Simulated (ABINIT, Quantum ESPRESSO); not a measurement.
This is a calculation of TePd for ABINIT 10.8.3 (patched build). Measurements of this composition are mostly on another form, of space group No. 194.

run.abi

```
# Pseudopotentials
pp_dirpath "./"
pseudos "Pd.GGA_PBE-JTH.xml, Te.GGA_PBE-JTH.xml"

# Structure
structure "poscar:POSCAR"
natom 2

# Plane-wave basis
ecut 22.0
pawecutdg 44.0
pawxcdev 0

# k points
kptopt 1
ngkpt 7 7 7
nshiftk 1
shiftk 0.0 0.0 0.0

# Exchange and correlation
ixc 11

# Bands and occupations
nband 16
occopt 3
tsmear 0.00183747

# SCF cycle
nstep 100
tolvrs 1.0e-9

# Output
iomode 3
prtwf 0
prteig 0
prtebands 0
enunit 2
prtden 1
prtvha 1
prtvclmb 1
prtpot 1
```

POSCAR

```
TePd
1.0
    0.0000000000      3.3105989600      3.3105989600
    3.3105989600      0.0000000000      3.3105989600
    3.3105989600      3.3105989600      0.0000000000
Pd Te
1 1
Direct
    0.0000000000      0.0000000000      0.0000000000  Pd
    0.2500000000      0.2500000000      0.2500000000  Te
```

Potentials or basis: JTH PAW PBE v2.0.

Command:

```console
$ abinit run.abi > log 2>&1
```

Question: Set up the same calculation for Quantum ESPRESSO 7.5. Potentials or basis there: SSSP 1.3 efficiency PBE, cutoff 816 eV.

Answer: As run (cutoffs and basis follow the program's own potentials, and thresholds, step limits or extra output files can differ):

File pw.in:

```
&CONTROL
  calculation = 'scf'
  prefix = 'pwscf'
  outdir = './tmp'
  pseudo_dir = './pseudo'
  tprnfor = .true.
  tstress = .true.
  disk_io = 'low'
/
&SYSTEM
  ibrav = 0
  nat = 2
  ntyp = 2
  ecutwfc = 60
  ecutrho = 440
  nbnd = 19
  occupations = 'smearing'
  smearing = 'fd'
  degauss = 0.00367493
/
&ELECTRONS
  conv_thr = 4d-10
  electron_maxstep = 120
  mixing_beta = 0.5
/
ATOMIC_SPECIES
Pd   106.4200 Pd_ONCV_PBE-1.0.oncvpsp.upf
Te   127.6000 Te_pbe_v1.uspp.F.UPF
CELL_PARAMETERS angstrom
   0.0000000000    3.3105989600    3.3105989600
   3.3105989600    0.0000000000    3.3105989600
   3.3105989600    3.3105989600    0.0000000000
ATOMIC_POSITIONS crystal
Pd     0.0000000000    0.0000000000    0.0000000000
Te     0.2500000000    0.2500000000    0.2500000000
K_POINTS automatic
7 7 7 0 0 0
```

pp_density.in

```
&INPUTPP
  prefix = 'pwscf'
  outdir = './tmp'
  filplot = 'density.dat'
  plot_num = 0
/
&PLOT
  nfile = 1
  filepp(1) = 'density.dat'
  iflag = 3
  output_format = 6
  fileout = 'density.cube'
/
```

pp_potential.in

```
&INPUTPP
  prefix = 'pwscf'
  outdir = './tmp'
  filplot = 'potential.dat'
  plot_num = 11
/
&PLOT
  nfile = 1
  filepp(1) = 'potential.dat'
  iflag = 3
  output_format = 6
  fileout = 'potential.cube'
/
```

Potentials or basis: SSSP 1.3 efficiency PBE.

Launch:

```sh
$ OMP_NUM_THREADS=1 pw.x -in pw.in > pw.out
$ OMP_NUM_THREADS=1 pp.x -in pp_density.in > pp_density.out
$ OMP_NUM_THREADS=1 pp.x -in pp_potential.in > pp_potential.out
```

Both were run:

|  | ABINIT | Quantum ESPRESSO |
| --- | --- | --- |
| Pressure | -8.7 GPa | -8.8 GPa |

Pressure is positive in compression.

Wall times with 2 atoms in the input: PBE single point in Quantum ESPRESSO, 31 s, on one thread of Arm Neoverse V2. The times give a sense of scale. The hosts were shared, so the times are rough.
